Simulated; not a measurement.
# Transmission past a defect: armchair SiC nanoribbon (N = 5, H edges), Fe in place of one C, part 3 of 4

What does the defect do to the conductance?

DFT PBE, plane waves, PAW; relaxation of a wire's period (the session's first sound run).

So far. Step 2 (Relaxing the period): The cell's length comes to 5.403 Å with spin left out. Step 3 (The wire at its relaxed period): At the computed energy nearest the Fermi level there are 0 channels a spin; the gap is 2.20 eV.

**4. Relaxing the junction**

This step: DFT PBE, plane waves, PAW; relaxation of a junction in a wire, ends held.

System of this step: armchair SiC nanoribbon (N = 5, H edges), Fe in place of one C. The cell holds 98 atoms: 35 Si, 34 C, 28 H and 1 Fe. Cell: a = 15.660 Å, b = 7.000 Å, c = 37.820 Å, α = 90.0°, β = 90.0°, γ = 90.0°. Regions: held atoms, 56 atoms (20 Si, 20 C and 16 H); free atoms, 42 atoms (15 Si, 14 C, 12 H and 1 Fe). Vacuum lies along a and b. The structure's axis is c.

42 atoms at the defect are free to relax, while 56 stay where the perfect wire has them, so that the ends still repeat as a lead. The cutoff is set under the files' recommended one to save time.

File input.yaml:

```yaml
crystal:
  lattice:
    - [15.66, 0.0, 0.0]
    - [0.0, 7.0, 0.0]
    - [0.0, 0.0, 37.8198915655]
  atoms:
    - { symbol: Si, position: [0.305839606, 0.5, 0.001096579] }
    - { symbol: Si, position: [0.500008111, 0.5, 0.000138006] }
    - { symbol: Si, position: [0.694176616, 0.5, 0.001096579] }
    - { symbol: C, position: [0.303635706, 0.5, 0.047238566] }
    - { symbol: C, position: [0.500008111, 0.5, 0.04753118] }
    - { symbol: C, position: [0.696380516, 0.5, 0.047238566] }
    - { symbol: H, position: [0.242224268, 0.5, 0.060856623] }
    - { symbol: H, position: [0.757791954, 0.5, 0.060856623] }
    - { symbol: Si, position: [0.400863003, 0.5, 0.071385105] }
    - { symbol: Si, position: [0.599153219, 0.5, 0.071385105] }
    - { symbol: C, position: [0.401598366, 0.5, 0.118851607] }
    - { symbol: C, position: [0.598417856, 0.5, 0.118851607] }
    - { symbol: H, position: [0.223021076, 0.5, 0.124462386] }
    - { symbol: H, position: [0.776995146, 0.5, 0.124462386] }
    - { symbol: Si, position: [0.305839606, 0.5, 0.143953722] }
    - { symbol: Si, position: [0.500008111, 0.5, 0.142995149] }
    - { symbol: Si, position: [0.694176616, 0.5, 0.143953722] }
    - { symbol: C, position: [0.303635706, 0.5, 0.190095709] }
    - { symbol: C, position: [0.500008111, 0.5, 0.190388323] }
    - { symbol: C, position: [0.696380516, 0.5, 0.190095709] }
    - { symbol: H, position: [0.242224268, 0.5, 0.203713765] }
    - { symbol: H, position: [0.757791954, 0.5, 0.203713765] }
    - { symbol: Si, position: [0.400863003, 0.5, 0.214242248] }
    - { symbol: Si, position: [0.599153219, 0.5, 0.214242248] }
    - { symbol: C, position: [0.401598366, 0.5, 0.26170875] }
    - { symbol: C, position: [0.598417856, 0.5, 0.26170875] }
    - { symbol: H, position: [0.223021076, 0.5, 0.267319529] }
    - { symbol: H, position: [0.776995146, 0.5, 0.267319529] }
    - { symbol: Si, position: [0.305839606, 0.5, 0.286810865] }
    - { symbol: Si, position: [0.500008111, 0.5, 0.285852292] }
[... 62 atom lines left out ...]
    - { symbol: Si, position: [0.400863003, 0.5, 0.928527962] }
    - { symbol: Si, position: [0.599153219, 0.5, 0.928527962] }
    - { symbol: C, position: [0.401598366, 0.5, 0.975994464] }
    - { symbol: C, position: [0.598417856, 0.5, 0.975994464] }
    - { symbol: H, position: [0.223021076, 0.5, 0.981605243] }
    - { symbol: H, position: [0.776995146, 0.5, 0.981605243] }
magnetization:
  spin_polarized: true
kpoints:
  mp_grid: { grid: [1, 1, 1] }
scf:
  occupations: { method: fermi_dirac, width: 0.1 }
hamiltonian:
  xc: pbe
relax:
  constraints:
    - { sites: [0, 1, 2, 3, 4, 5, 6, 7, 8, 9, 10, 11, 12, 13, 14, 15, 16, 17, 18, 19, 20, 21, 22, 23, 24, 25, 26, 27, 70, 71, 72, 73, 74, 75, 76, 77, 78, 79, 80, 81, 82, 83, 84, 85, 86, 87, 88, 89, 90, 91, 92, 93, 94, 95, 96, 97] }
  f_tol: 0.06
  max_steps: 35
basis:
  ecutwfc: "350 eV"
```

The run is started by

```console
$ dft run input.yaml --threads 4 --pin off --max-ram 16384MiB --backend cpu --events-out ev --progress --plain --runs-dir out
```

Numbers of over 12 decimals in the logs are rounded to 6 here.

The program printed:

```text
[...]
Crystal: 98 atoms, lattice volume = 4145.817 Å³
Basis set: ecut = 350 eV, 61673 PW (Γ), exchange–correlation on 192×90×480 points (8 copies of the dense FFT grid, shifted against one another)
Bands: 260, of which v1, the nominal top of the filled ones, is band 160 counted from 1 (159 counted from 0)
Symmetry: 1 space group operations
[...]
k-points: 1
[...]
Starting moments: Σ|m| = 3 μB on 1 of 98 sites
[...]
SCF iter   1: F=—  HF=-35781.190824 eV  |F-HF|=—  |Δ(HF+E_count)|=         —  Δρ=4.59e-2 (↑3.84e-2 ↓4.59e-2)  dr2=3.79e2  dr2_m=7.51e0  M=0.002 μB ∫|m|=1.078 μB  β_m=0.30  ethr=3.10e-3  ⟨swp⟩=7.0  Hψ=2639  notcnv=0  defer=63
[...]
spin=Collinear: Resta preconditioning applied to the charge; magnetization (m = ρ↑ − ρ↓) channel mixes plain (no charge-response kernel on spin).
SCF iter   2: F=—  HF=-35694.123515 eV  |F-HF|=—  |Δ(HF+E_count)|=    8.71e1  Δρ=3.30e-2 (↑3.30e-2 ↓1.96e-2)  dr2=1.16e2  dr2_m=3.31e0  M=0.080 μB ∫|m|=1.370 μB  β_m=0.30  ethr=3.10e-3  ⟨swp⟩=4.0  Hψ=1194  notcnv=0  defer=173
[...]
SCF iter   9: F=—  HF=-35673.966283 eV  |F-HF|=—  |Δ(HF+E_count)|=   2.41e-2  Δρ=2.82e-3 (↑1.41e-3 ↓2.82e-3)  dr2=2.59e-1  dr2_m=1.64e-1  M=0.009 μB ∫|m|=0.718 μB  β_m=0.30  ethr=1.44e-4  ⟨swp⟩=3.5  Hψ=807  notcnv=0  defer=140
[...]
spin-set hold released at iteration 9 (site moments contracting): the magnetisation degrees of freedom join the quasi-Newton model from the next iteration; the mixer history was flushed
SCF iter  10: F=—  HF=-35673.994463 eV  |F-HF|=—  |Δ(HF+E_count)|=   2.82e-2  Δρ=3.55e-3 (↑3.55e-3 ↓8.40e-4)  dr2=8.77e-1  dr2_m=8.11e-2  M=0.006 μB ∫|m|=0.713 μB  β_m=0.28  ethr=8.09e-5  ⟨swp⟩=3.5  Hψ=866  notcnv=0  defer=146
[...]
SCF iter  21: F=-35673.978994 eV  HF=-35673.978998 eV  |F-HF|=3.71e-6  |Δ(HF+E_count)|=   1.16e-6  Δρ=5.13e-6 (↑4.77e-6 ↓5.13e-6)  dr2=4.24e-6  dr2_m=2.13e-7  M=0.000 μB ∫|m|=0.002 μB  ethr=7.96e-10  ⟨swp⟩=3.0  Hψ=892  notcnv=0
WARN: the starting moments were not kept: the SCF closed with an absolute magnetisation of 1.5e-3 μB, where they sum to 3 μB in size (1 site). That is at most 0.1 of that sum. Measured as dr2_m measures the in/out step, that magnetisation stands 1.3e-7 eV from none, at or under the dr2_threshold of 9.0e-5 eV: it is no larger than a step whose dr2_m would equal this threshold. The system may hold no moment; this SCF s [...]
SCF 1 converged in 21 iterations: F = -35673.978994 eV  dr2 = 4.24e-6
[...]
relax step   1: F+E_penalty+E_count = -35673.97899402 eV  Δ(F+E_penalty+E_count) = +0.000e0 eV  max|allowed force component| = 9.264e0 eV/Å  Δτ_max = 0.0000 Å  (21 SCF iters, dr2 threshold 9.00e-5 eV, accepted)
[...]
Starting moments: Σ|m| = 3 μB on 1 of 98 sites; this step starts from the density that it was given
[...]
SCF iter  13: F=-35676.354659 eV  HF=-35676.354660 eV  |F-HF|=1.09e-6  |Δ(HF+E_count)|=   1.21e-6  Δρ=4.49e-6 (↑4.49e-6 ↓2.81e-6)  dr2=1.70e-6  dr2_m=3.06e-7  M=-0.000 μB ∫|m|=0.002 μB  ethr=4.50e-9  ⟨swp⟩=1.5  Hψ=1185  notcnv=0
the starting moments were not kept: the SCF closed with an absolute magnetisation of 1.9e-3 μB, where they sum to 3 μB in size (1 site). That is at most 0.1 of that sum. Measured as dr2_m measures the in/out step, that magnetisation stands 5.2e-7 eV from none, at or under the dr2_threshold of 1.0e-4 eV: it is no larger than a step whose dr2_m would equal this threshold.
SCF 2 converged in 13 iterations: F = -35676.354659 eV  dr2 = 1.70e-6
[...]
relax step   2: F+E_penalty+E_count = -35676.35465912 eV  Δ(F+E_penalty+E_count) = -2.376e0 eV  max|allowed force component| = 4.688e0 eV/Å  Δτ_max = 0.1948 Å  (13 SCF iters, dr2 threshold 1.00e-4 eV, accepted)
SCF iter   1: F=—  HF=-35675.770949 eV  |F-HF|=—  |Δ(HF+E_count)|=         —  Δρ=9.36e-3 (↑7.69e-3 ↓9.36e-3)  dr2=1.36e0  dr2_m=2.55e0  M=0.000 μB ∫|m|=0.183 μB  β_m=0.30  ethr=3.03e-3  ⟨swp⟩=4.0  Hψ=1507  notcnv=0  defer=72
[...]
SCF iter  14: F=-35677.050180 eV  HF=-35677.050182 eV  |F-HF|=1.96e-6  |Δ(HF+E_count)|=   8.91e-7  Δρ=5.00e-6 (↑4.17e-6 ↓5.00e-6)  dr2=2.57e-6  dr2_m=3.03e-7  M=0.000 μB ∫|m|=0.002 μB  ethr=9.87e-10  ⟨swp⟩=1.0  Hψ=1258  notcnv=0
[...]
SCF 3 converged in 14 iterations: F = -35677.050180 eV  dr2 = 2.57e-6
[...]
relax step   3: F+E_penalty+E_count = -35677.05018041 eV  Δ(F+E_penalty+E_count) = -6.955e-1 eV  max|allowed force component| = 1.289e0 eV/Å  Δτ_max = 0.1945 Å  (14 SCF iters, dr2 threshold 1.00e-4 eV, accepted)
[... from here on, the SCF cycles and remarks between the steps are left out ...]
relax step   4: F+E_penalty+E_count = -35677.42588807 eV  Δ(F+E_penalty+E_count) = -3.757e-1 eV  max|allowed force component| = 4.822e-1 eV/Å  Δτ_max = 0.1922 Å  (16 SCF iters, dr2 threshold 1.00e-4 eV, accepted)
relax step   5: F+E_penalty+E_count = -35677.59095264 eV  Δ(F+E_penalty+E_count) = -1.651e-1 eV  max|allowed force component| = 2.548e-1 eV/Å  Δτ_max = 0.1947 Å  (18 SCF iters, dr2 threshold 1.76e-5 eV, accepted)
relax step   6: F+E_penalty+E_count = -35677.66994195 eV  Δ(F+E_penalty+E_count) = -7.899e-2 eV  max|allowed force component| = 3.943e-1 eV/Å  Δτ_max = 0.2000 Å  (19 SCF iters, dr2 threshold 9.08e-6 eV, accepted)
relax step   7: F+E_penalty+E_count = -35677.69177096 eV  Δ(F+E_penalty+E_count) = -2.183e-2 eV  max|allowed force component| = 2.704e-1 eV/Å  Δτ_max = 0.2000 Å  (13 SCF iters, dr2 threshold 4.34e-5 eV, accepted)
relax step   8: F+E_penalty+E_count = -35677.71332745 eV  Δ(F+E_penalty+E_count) = -2.156e-2 eV  max|allowed force component| = 1.402e-1 eV/Å  Δτ_max = 0.0976 Å  (13 SCF iters, dr2 threshold 3.44e-5 eV, accepted)
relax step   9: F+E_penalty+E_count = -35677.71396589 eV  Δ(F+E_penalty+E_count) = -6.384e-4 eV  max|allowed force component| = 1.465e-1 eV/Å  Δτ_max = 0.0527 Å  (13 SCF iters, dr2 threshold 5.29e-6 eV, accepted)
relax step  10: F+E_penalty+E_count = -35677.71889035 eV  Δ(F+E_penalty+E_count) = -4.924e-3 eV  max|allowed force component| = 5.517e-2 eV/Å  Δτ_max = 0.0487 Å  (13 SCF iters, dr2 threshold 5.77e-6 eV, accepted)
[...]
SCF iter   8: F=-35677.718891 eV  HF=-35677.718891 eV  |F-HF|=3.64e-11  |Δ(HF+E_count)|=  7.06e-10  Δρ=7.17e-8 (↑7.17e-8 ↓7.05e-8)  dr2=4.76e-10  dr2_m=1.34e-10  M=0.000 μB ∫|m|=0.000 μB  ethr=1.00e-12  ⟨swp⟩=1.0  Hψ=1174  notcnv=0
[...]
atom  23  Si     0.00013061     0.01312663    -0.01254794
  atom  24  Si     0.00089661     0.00906443    -0.00544317
  atom  25  C      0.00528079    -0.01969165     0.01476780
  atom  26  C     -0.01127466    -0.01764905     0.02208293
  atom  27  H     -0.01013490    -0.00904658    -0.00682106
  atom  28  H     -0.00574015    -0.00349072     0.01186522
  atom  29  Si     0.00041253    -0.00223739    -0.00061089
  atom  30  Si    -0.00007987    -0.00146465     0.00122631
  atom  31  Si     0.00075293    -0.00039775     0.00272790
  atom  32  C      0.00051155     0.00292897    -0.00194847
  atom  33  C     -0.00019174     0.00621818    -0.00314406
  atom  34  C     -0.00086477     0.00514248    -0.00127640
  atom  35  H      0.00168810     0.00594767    -0.00007624
  atom  36  H      0.00036081    -0.00106296     0.00073541
  atom  37  Si    -0.00192774    -0.01310885     0.00743136
  atom  38  Si    -0.00144155    -0.00624324     0.00054316
  atom  39  C      0.00273081     0.00386763    -0.00076236
  atom  40  C     -0.00061521    -0.01924659     0.00272428
[...]
atom  87  Si    -0.01213961     0.00010137    -0.00600923
  atom  88  C      0.03296155    -0.00006162    -0.00782950
  atom  89  C     -0.00310680    -0.00008904     0.00625073
  atom  90  C     -0.03595545     0.00002000    -0.00361777
  atom  91  H     -0.02983500    -0.00005205     0.01528482
  atom  92  H      0.02967011    -0.00004377     0.01544691
  atom  93  Si     0.00206349    -0.00004966    -0.00925988
  atom  94  Si     0.00347478     0.00001851    -0.01165654
  atom  95  C      0.00190805     0.00002759     0.00672239
  atom  96  C     -0.00393488    -0.00000127     0.00881473
  atom  97  H     -0.01096101    -0.00000123    -0.00453437
  atom  98  H      0.01088710    -0.00000045    -0.00442887
  max |Σ_I F_I| component: 9.58e-5 eV/Å
--- Relaxed structure (11 steps of the walk, 11 accepted, 0 SCFs on fresh bases) ---
  F+E_penalty+E_count = -35677.71889106 eV   max|allowed force component| = 5.515e-2 eV/Å
  atoms:
    - { symbol: Si, position: [0.305840, 0.5, 0.001096579] }
    - { symbol: Si, position: [0.500008, 0.5, 0.000138006] }
    - { symbol: Si, position: [0.694177, 0.5, 0.001096579] }
    - { symbol: C, position: [0.303636, 0.5, 0.047238566] }
    - { symbol: C, position: [0.500008, 0.5, 0.04753118] }
    - { symbol: C, position: [0.696381, 0.5, 0.047238566] }
    - { symbol: H, position: [0.242224, 0.5, 0.060856623] }
    - { symbol: H, position: [0.757792, 0.5, 0.060856623] }
    - { symbol: Si, position: [0.400863, 0.5, 0.071385105] }
    - { symbol: Si, position: [0.599153, 0.5, 0.071385105] }
    - { symbol: C, position: [0.401598, 0.5, 0.118852] }
    - { symbol: C, position: [0.598418, 0.5, 0.118852] }
    - { symbol: H, position: [0.223021, 0.5, 0.124462386] }
    - { symbol: H, position: [0.776995, 0.5, 0.124462386] }
    - { symbol: Si, position: [0.305840, 0.5, 0.143953722] }
    - { symbol: Si, position: [0.500008, 0.5, 0.142995149] }
    - { symbol: Si, position: [0.694177, 0.5, 0.143953722] }
    - { symbol: C, position: [0.303636, 0.5, 0.190095709] }
    - { symbol: C, position: [0.500008, 0.5, 0.190388323] }
    - { symbol: C, position: [0.696381, 0.5, 0.190095709] }
    - { symbol: H, position: [0.242224, 0.5, 0.203713765] }
    - { symbol: H, position: [0.757792, 0.5, 0.203713765] }
    - { symbol: Si, position: [0.400863, 0.5, 0.214242] }
    - { symbol: Si, position: [0.599153, 0.5, 0.214242] }
    - { symbol: C, position: [0.401598, 0.5, 0.26170875] }
    - { symbol: C, position: [0.598418, 0.5, 0.26170875] }
    - { symbol: H, position: [0.223021, 0.5, 0.267319529] }
    - { symbol: H, position: [0.776995, 0.5, 0.267319529] }
    - { symbol: Si, position: [0.305843, 0.496430, 0.286798] }
    - { symbol: Si, position: [0.499999, 0.497883, 0.285872] }
    - { symbol: Si, position: [0.694134, 0.497753, 0.286846] }
    - { symbol: C, position: [0.303510, 0.490165, 0.332934] }
    - { symbol: C, position: [0.499862, 0.494229, 0.333280] }
    - { symbol: C, position: [0.696215, 0.493875, 0.333004] }
    - { symbol: H, position: [0.242011, 0.488506, 0.346544] }
    - { symbol: H, position: [0.757661, 0.493859, 0.346658] }
    - { symbol: Si, position: [0.400655, 0.491818, 0.357102] }
    - { symbol: Si, position: [0.598999, 0.493849, 0.357171] }
    - { symbol: C, position: [0.401119, 0.495156, 0.404605] }
    - { symbol: C, position: [0.597996, 0.496817, 0.404630] }
    - { symbol: H, position: [0.223067, 0.470406, 0.410614] }
    - { symbol: H, position: [0.776125, 0.474539, 0.411120] }
    - { symbol: Si, position: [0.305678, 0.493084, 0.429912] }
    - { symbol: Si, position: [0.499481, 0.507472, 0.428704] }
    - { symbol: Si, position: [0.693013, 0.492213, 0.430179] }
    - { symbol: C, position: [0.303257, 0.518944, 0.475945] }
    - { symbol: C, position: [0.498956, 0.532896, 0.475793] }
    - { symbol: C, position: [0.694353, 0.503254, 0.476333] }
    - { symbol: H, position: [0.241520, 0.524758, 0.489362] }
    - { symbol: H, position: [0.755699, 0.499593, 0.490047] }
    - { symbol: Si, position: [0.399702, 0.575676, 0.499383] }
    - { symbol: Si, position: [0.597204, 0.527191, 0.500196] }
    - { symbol: Fe, position: [0.398289, 0.742962, 0.547243] }
    - { symbol: C, position: [0.596007, 0.535267, 0.547707] }
    - { symbol: H, position: [0.226216, 0.497967, 0.553284] }
    - { symbol: H, position: [0.773031, 0.477013, 0.552413] }
    - { symbol: Si, position: [0.305686, 0.565181, 0.572399] }
    - { symbol: Si, position: [0.499119, 0.584658, 0.572368] }
    - { symbol: Si, position: [0.691521, 0.502498, 0.572365] }
    - { symbol: C, position: [0.305877, 0.498281, 0.617445] }
    - { symbol: C, position: [0.500727, 0.540702, 0.619557] }
    - { symbol: C, position: [0.695740, 0.498709, 0.618486] }
    - { symbol: H, position: [0.245783, 0.452775, 0.629585] }
    - { symbol: H, position: [0.757161, 0.478973, 0.631646] }
    - { symbol: Si, position: [0.401328, 0.515823, 0.642751] }
    - { symbol: Si, position: [0.599270, 0.513618, 0.642971] }
    - { symbol: C, position: [0.401573, 0.498659, 0.690155] }
    - { symbol: C, position: [0.598458, 0.501066, 0.690392] }
    - { symbol: H, position: [0.223057, 0.501825, 0.695828] }
    - { symbol: H, position: [0.776997, 0.500897, 0.695851] }
    - { symbol: Si, position: [0.305840, 0.5, 0.715382294] }
    - { symbol: Si, position: [0.500008, 0.5, 0.71442372] }
    - { symbol: Si, position: [0.694177, 0.5, 0.715382294] }
    - { symbol: C, position: [0.303636, 0.5, 0.76152428] }
    - { symbol: C, position: [0.500008, 0.5, 0.761817] }
    - { symbol: C, position: [0.696381, 0.5, 0.76152428] }
    - { symbol: H, position: [0.242224, 0.5, 0.775142337] }
    - { symbol: H, position: [0.757792, 0.5, 0.775142337] }
    - { symbol: Si, position: [0.400863, 0.5, 0.785670819] }
    - { symbol: Si, position: [0.599153, 0.5, 0.785670819] }
    - { symbol: C, position: [0.401598, 0.5, 0.833137321] }
    - { symbol: C, position: [0.598418, 0.5, 0.833137321] }
    - { symbol: H, position: [0.223021, 0.5, 0.838748] }
    - { symbol: H, position: [0.776995, 0.5, 0.838748] }
    - { symbol: Si, position: [0.305840, 0.5, 0.858239437] }
    - { symbol: Si, position: [0.500008, 0.5, 0.857280863] }
    - { symbol: Si, position: [0.694177, 0.5, 0.858239437] }
    - { symbol: C, position: [0.303636, 0.5, 0.904381] }
    - { symbol: C, position: [0.500008, 0.5, 0.904674037] }
    - { symbol: C, position: [0.696381, 0.5, 0.904381] }
    - { symbol: H, position: [0.242224, 0.5, 0.91799948] }
    - { symbol: H, position: [0.757792, 0.5, 0.91799948] }
    - { symbol: Si, position: [0.400863, 0.5, 0.928528] }
    - { symbol: Si, position: [0.599153, 0.5, 0.928528] }
    - { symbol: C, position: [0.401598, 0.5, 0.975994464] }
    - { symbol: C, position: [0.598418, 0.5, 0.975994464] }
    - { symbol: H, position: [0.223021, 0.5, 0.981605] }
    - { symbol: H, position: [0.776995, 0.5, 0.981605] }
[key lines of the parts left out:]
SCF converged after 8 iterations
Magnetization: 0.0000 μB (160.0000 up, 160.0000 down)
Free energy (F): -35677.718891 eV
Fermi energy:    -1.391162 eV
```

It took 9.8 min on 4 threads of Arm Neoverse V2, shared host; peak memory 4.6 GiB.

Step by step:

```
step  energy less that of the first step (eV)  largest force component (eV/Å)
   1                                   0.0000                          9.2636
   2                                  -2.3757                          4.6884
   3                                  -3.0712                          1.2892
   4                                  -3.4469                          0.4822
   5                                  -3.6120                          0.2548
   6                                  -3.6909                          0.3943
   7                                  -3.7128                          0.2704
   8                                  -3.7343                          0.1402
   9                                  -3.7350                          0.1465
  10                                  -3.7399                          0.0552
  11                                  -3.7399                          0.0552
```

The atoms that moved most (Å):

```
atom      dx      dy      dz  length
Fe53  -0.052   1.201  -0.007   1.202
Si58  -0.014   0.593   0.030   0.594
Si51  -0.018   0.530  -0.022   0.530
Si57  -0.002   0.456  -0.005   0.456
 H63   0.056  -0.331  -0.102   0.350
 C61   0.011   0.285   0.023   0.286
 C54  -0.038   0.247   0.011   0.250
 C47  -0.016   0.230  -0.012   0.231
```

Numbers from this step:

| Item | Value |
| --- | --- |
| energy at zero smearing | -35677.7148 eV |

The largest force component on a free atom ends at 0.055 eV/Å, under the limit of 0.06. Fe ends nearest to Si at 2.13 Å, Si at 2.15 Å and Si at 2.16 Å. 3 atoms of the wire itself, hydrogen apart, moved by over 0.45 Å, up to 0.59 Å.

(Continued in part 4 of 4.)

[Logs are printed without paths, hosts, clocks, repeated set-up lines and the standing remarks that a program may print on its own settings, such as how far it seeks lower states.]

[Hosts, paths, dates, database ids (printed as entryN), source tags and the programs' standing remarks are cut or masked in the printed files.]
